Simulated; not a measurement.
CaS: settings compared

Launch command:

```bash
dft run input.yaml --threads 1 --pin off --max-ram 2560MiB --backend cpu --events-out ev --progress --plain --runs-dir out
```

The input file (plane waves):

```yaml
crystal:
  lattice:
    - [0.0, 2.839123, 2.839123]
    - [2.839123, 0.0, 2.839123]
    - [2.839123, 2.839123, 0.0]
  atoms:
    - { symbol: Ca, position: [0.0, 0.0, 0.0] }
    - { symbol: S, position: [0.5, 0.5, 0.5] }
  symmetry: { tolerance: 0.0003 }
kpoints:
  mp_grid: { grid: [6, 6, 6], shift: [0, 0, 0] }
magnetization:
  spin_polarized: false
scf:
  occupations: { method: fermi_dirac, width: 0.0158 }
hamiltonian:
  pseudopotentials: { kind: paw }
  xc: pbesol
basis:
  ecutwfc: 420
output:
  forces: true
  stress: true
  eigenvalues: true
relax:
  max_steps: 40
  cell: {}
```

Origin of the cell: a known structure type with other elements, at an estimated volume, so it need not be a known compound.

Output of this run (shortened):

```
SCF iter   1: F=—  HF=-2683.052492 eV  Δρ=4.21e-3  dr2=1.31e-2
SCF iter   2: F=—  HF=-2683.048458 eV  Δρ=1.25e-3  dr2=4.93e-4
SCF iter   3: F=—  HF=-2683.048377 eV  Δρ=5.17e-4  dr2=9.32e-5
SCF iter   4: F=—  HF=-2683.048404 eV  Δρ=1.57e-4  dr2=5.82e-6
SCF iter   5: F=-2683.048406 eV  HF=-2683.048406 eV  Δρ=1.01e-5  dr2=3.61e-8
SCF iter   6: F=-2683.048406 eV  HF=-2683.048406 eV  Δρ=1.63e-6  dr2=9.11e-10
relax step   1: F+E_penalty+E_count = -2683.048406 eV  Δ(F+E_penalty+E_count) = +0.000e0 eV  max|allowed force component| = 0.0 eV/Å  Δτ_max = 0.0000 Å  P = -1.396 GPa  Ω = 45.770 Å³  (6 SCF […]
relax step   2: F+E_penalty+E_count = -2683.051718 eV  Δ(F+E_penalty+E_count) = -3.312e-3 eV  max|allowed force component| = 0.0 eV/Å  Δτ_max = 0.0000 Å  P = +0.830 GPa  Ω = 44.112 Å³  energy […]
relax step   3: F+E_penalty+E_count = -2683.053200 eV  Δ(F+E_penalty+E_count) = -1.482e-3 eV  max|allowed force component| = 0.0 eV/Å  Δτ_max = 0.0000 Å  P = -0.031 GPa  Ω = 44.716 Å³  energy […]
relax step   4: F+E_penalty+E_count = -2683.053189 eV  Δ(F+E_penalty+E_count) = +1.111e-5 eV  max|allowed force component| = 0.0 eV/Å  Δτ_max = 0.0000 Å  P = -0.031 GPa  Ω = 44.716 Å³  stress off target by 3.07e-2 GPa […]
SCF 4 converged in 5 iterations: F = -2683.053189 eV  dr2 = 9.75e-12
basis re-selected at this cell: Δ(F+E_penalty+E_count) = +1.111e-5 eV, ΔP = +0.000 GPa vs the last step (what re-selecting the basis moved, of the pressure what is left beyond the Pulay corre […]
SCF converged after 5 iterations
Free energy (F): -2683.053189 eV
Harris-Foulkes:  -2683.053189 eV  (|F-HF|=4.55e-12)
Internal energy: -2683.053189 eV  (E = F + TS)
E sigma→0 (E₀):  -2683.053189 eV
Fermi energy:    7.305148 eV
--- Per-component energies (eV) ---
  E_band       = -129.280216
  E_kinetic    = 386.549496
  E_local      = -809.438428  (includes V_loc(G=0)·N_el)
  E_nonlocal   = 92.928882
  E_hartree    = 265.115269
  E_xc         = -233.473988
  E_vxc        = -259.717522  (∫ρ·V_xc dr)
  E_paw        = -1421.021175  (= ΣΔE_a)
  E_vpaw       = -69.833175  (= ΣTr[D̂ρ^β])
  E_aug_tail   = -0.000005  (compensation charges beyond the density's cutoff)
  E_ewald      = -963.893984
  E_core_change = 0.180744  (= ΣΔE_core)
  E_smearing   = -0.000000  (= −TS)
  Σ components = -2683.053189   (vs F -2683.053189, Δ=0.00e0)
--- Forces (eV/Å), atoms counted from 1 ---
  atom   1  Ca    -0.000000     0.000000     0.000000
  atom   2  S      0.000000    -0.000000    -0.000000
  max |Σ_I F_I| component: 0.0 eV/Å
--- Stress (GPa, compression-positive) ---
       -0.030746      -0.000000      -0.000000
       -0.000000      -0.030746      -0.000000
       -0.000000      -0.000000      -0.030746
  P = ⅓ Tr σ = -0.0307 GPa (-0.307 kbar)
--- Relaxed structure (3 steps of the walk, 3 accepted, 1 SCFs on fresh bases) ---
  F+E_penalty+E_count = -2683.053189 eV   max|allowed force component| = 0.0 eV/Å   (the final SCF, on the basis selected at the relaxed cell)
  cell:  # Å, volume = 44.7163 Å³
    - [0.0, 2.817163, 2.817163]
    - [2.817163, 0.0, 2.817163]
    - [2.817163, 2.817163, 0.0]
  atoms:
    - { symbol: Ca, position: [0.0, 0.0, 0.0] }
    - { symbol: S, position: [0.5, 0.5, 0.5] }
```

The same input was run again with these changes:

1. `basis.ecutwfc` 420 → "44.1 Ry"
2. `kpoints.mp_grid.grid` [6, 6, 6] → [9, 9, 9]; `magnetization` { spin_polarized: false } → { spin_polarized: true } (starts: small); typed moments: Ca1 0.2, S2 0.2
3. `scf.initial_density.chi_scale` default → 0.3
4. `scf.mixing` default → { algorithm: broyden, beta: 0.95, ndim: 1, preconditioner: none }; `scf.max_iter` default → 60

```
 run        end  SCF iterations  volume (Å³/atom)  max force component (eV/Å)  gap on mesh (eV)  moment (μB)  ΔE(σ→0) (meV/atom)
base  converged              20             22.36                       0.000              2.16            –                   0
   1  converged              21             22.36                       0.000              2.16            –               -0.18
   2  converged              36             22.35                       0.000              2.20         0.00               -0.35
   3  converged              26             22.36                       0.000              2.16            –                0.00
   4  converged              27             22.36                       0.000              2.16            –                0.00
```

Energies are compared only where functional, datasets, charge and starting cell are the same.

Caveats of the base run: the relaxation held the start's symmetry, so the end may be a saddle point.

Run 2: a starting moment was lost.

The base run took 3.7 s on 1 thread of Intel(R) Xeon(R) Platinum 8175M CPU @ 2.50GHz (Skylake/Cascade Lake), on a shared host, peak memory 0.4 GiB, from the program's own first density.
